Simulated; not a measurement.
An input:

```yaml
crystal:
  lattice:
    - [-2.8463203406, 2.8452590309, 1.2165431187]
    - [2.8452590309, -2.8463203406, 1.2165431187]
    - [1.5191736572, 1.5191736572, -1.2184869093]
  atoms:
    - { symbol: Fe, position: [0.9999810409, 1.89591e-05, 1.0] }
    - { symbol: Fe, position: [0.7500189591, 0.2499810409, 0.5] }
hamiltonian:
  xc: r2scan
  pseudopotentials:
    kind: paw
    paw:
      Fe: "pseudopotentials/Fe.paw"
basis:
  ecutwfc: 500
  fft_grid_basis: typed
kpoints:
  mp_grid: { grid: [17, 17, 17], shift: [0, 0, 0] }
magnetization:
  spin_polarized: false
scf:
  occupations: { method: fermi_dirac, width: 0.1 }
  lower_state_search: "off"
output:
  stress: true
```

and its output:

```
Engine: dft, x86_64-unknown-linux-gnu
Pseudopotentials: kind: paw
Pseudopotential: Fe, paw, valence charge 16, recommended cutoff 500 eV (meta_gga) 
Functional definition: r2SCAN
  parameter k0 = 0.174
  parameter k1 = 0.065
  parameter a1 = 4.9479
  exchange = r2scan_x(k0 = k0, k1 = k1, a1 = a1)
  correlation = r2scan_c
Crystal: 2 atoms, lattice volume = 21.030 Å³
Basis set: ecut = 500 eV, 553 PW (Γ), exchange–correlation on 128×128×80 points (64 copies of the dense FFT grid, shifted against one another)
Bands: 20, of which v1, the nominal top of the filled ones, is band 16 counted from 1 (15 counted from 0)
Symmetry: 4 space group operations
Space group: C2/c (ITA 15), of the structure as read, at distance tolerance 2.8e-5 Å
k-points: 1305 of 4913
Non-local potential: Fe, projectors of the file, l = 0: 3, l = 1: 2, l = 2: 3, l = 3: 1
PAW form: soft (Blöchl's): semilocal exchange-correlation on the pseudo side does not see the compensation charge
PAW frozen core: Fe, regenerated for the run's functional (the file was generated under x = pbe(κ = 0.804, μ = 0.2195149727645171), c = pbe(β = 0.06672455060314922))
PAW one-centre angular grid: Fe, 590 points (default); XC on 160 Gauss nodes
Initial density: superposition of atomic densities (neutral atoms: chi_scale 0, normalization atom), corrected by the library's trained network
Initial wavefunctions: pseudopotential atomic-orbital guess
Functional: x = r2scan, c = r2scan; τ floored in thin density (d = 2e-4 eV/Å³)
SCF iter   1: F=-8970.010343 eV  HF=-8969.924114 eV  |F-HF|=8.62e-2  |Δ(HF+E_count)|=         —  Δρ=7.28e-3  dr2=3.81e-3  dr2_τ=8.20e-2  ethr=1.77e-3  ⟨swp⟩=4.7  Hψ=106078  notcnv=0
SCF iter   2: F=-8970.016170 eV  HF=-8970.024107 eV  |F-HF|=7.94e-3  |Δ(HF+E_count)|=   1.00e-1  Δρ=1.08e-2  dr2=1.37e-2  dr2_τ=1.16e-4  ethr=1.19e-5  ⟨swp⟩=2.1  Hψ=68114  notcnv=0
SCF iter   3: F=-8970.022465 eV  HF=-8970.022479 eV  |F-HF|=1.35e-5  |Δ(HF+E_count)|=   1.63e-3  Δρ=2.34e-3  dr2=2.57e-4  dr2_τ=8.24e-5  ethr=1.19e-5  ⟨swp⟩=2.0  Hψ=56899  notcnv=0
SCF iter   4: F=-8970.022772 eV  HF=-8970.022906 eV  |F-HF|=1.34e-4  |Δ(HF+E_count)|=   4.27e-4  Δρ=1.26e-3  dr2=1.60e-4  dr2_τ=3.66e-6  ethr=8.03e-7  ⟨swp⟩=3.0  Hψ=58311  notcnv=0
SCF iter   5: F=-8970.022918 eV  HF=-8970.022919 eV  |F-HF|=1.68e-6  |Δ(HF+E_count)|=   1.34e-5  Δρ=2.86e-4  dr2=6.88e-6  dr2_τ=1.89e-7  ethr=5.01e-7  ⟨swp⟩=2.5  Hψ=48298  notcnv=0
SCF iter   6: F=-8970.022917 eV  HF=-8970.022920 eV  |F-HF|=2.34e-6  |Δ(HF+E_count)|=   2.07e-7  Δρ=1.47e-4  dr2=2.73e-6  dr2_τ=1.83e-8  ethr=2.15e-8  ⟨swp⟩=2.1  Hψ=46524  notcnv=0
SCF iter   7: F=-8970.022919 eV  HF=-8970.022919 eV  |F-HF|=4.31e-7  |Δ(HF+E_count)|=   4.58e-7  Δρ=6.23e-5  dr2=5.02e-7  dr2_τ=1.15e-8  ethr=8.55e-9  ⟨swp⟩=2.4  Hψ=36362  notcnv=0
SCF iter   8: F=-8970.022919 eV  HF=-8970.022919 eV  |F-HF|=3.91e-9  |Δ(HF+E_count)|=   1.03e-7  Δρ=6.71e-6  dr2=6.08e-9  dr2_τ=4.42e-10  ethr=3.13e-10  ⟨swp⟩=3.6  Hψ=114552  notcnv=0
SCF 1 converged in 8 iterations: F = -8970.022919 eV  dr2 = 6.08e-9
SCF converged after 8 iterations
Free energy (F): -8970.022919 eV
Harris-Foulkes:  -8970.022919 eV  (|F-HF|=3.91e-9)
Internal energy: -8969.897114 eV  (E = F + TS)
E sigma→0 (E₀):  -8969.960016 eV
Entropy (-TS):   -0.125805 eV (-62.903 meV/atom)
Fermi energy:    20.148940 eV
--- Per-component energies (eV) ---
  E_band       = -417.213128
  E_kinetic    = 708.971161
  E_local      = -3946.749820  (includes V_loc(G=0)·N_el)
  E_nonlocal   = 433.277256
  E_hartree    = 1667.792231
  E_xc         = -228.852907
  E_vxc        = -340.103155  (∫ρ·V_xc dr)
  E_paw        = -2750.492329  (= ΣΔE_a)
  E_vpaw       = -632.817848  (= ΣTr[D̂ρ^β])
  E_aug_tail   = 0.000552  (compensation charges beyond the density's cutoff)
  E_vtau       = 24.629486  (kinetic-family band-sum trace: ∫τ·v_τ [+ j·A + Jᵃ·Aᵃ] dr)
  E_ewald      = -4853.264308
  E_core_change = -0.578950  (= ΣΔE_core)
  E_smearing   = -0.125805  (= −TS)
  E_closure    = 0.000000  (closes the sum)
  Σ components = -8970.022919   (vs F -8970.022919, Δ=0.00e0)
--- Stress (GPa, compression-positive) ---
      -11.313115      -0.068330       0.148126
       -0.068330     -11.313115       0.148126
        0.148126       0.148126     -10.146948
  P = ⅓ Tr σ = -10.9244 GPa (-109.244 kbar)
```

Command:

```sh
dft run input.yaml --threads 1 --pin off --max-ram 3584MiB --backend cpu --events-out ev --progress --plain --runs-dir out
```

On 1 thread of Intel(R) Xeon(R) Platinum 8259CL CPU @ 2.50GHz (Skylake/Cascade Lake) (shared host) this took about 120 s of wall time and 120 s of CPU time.
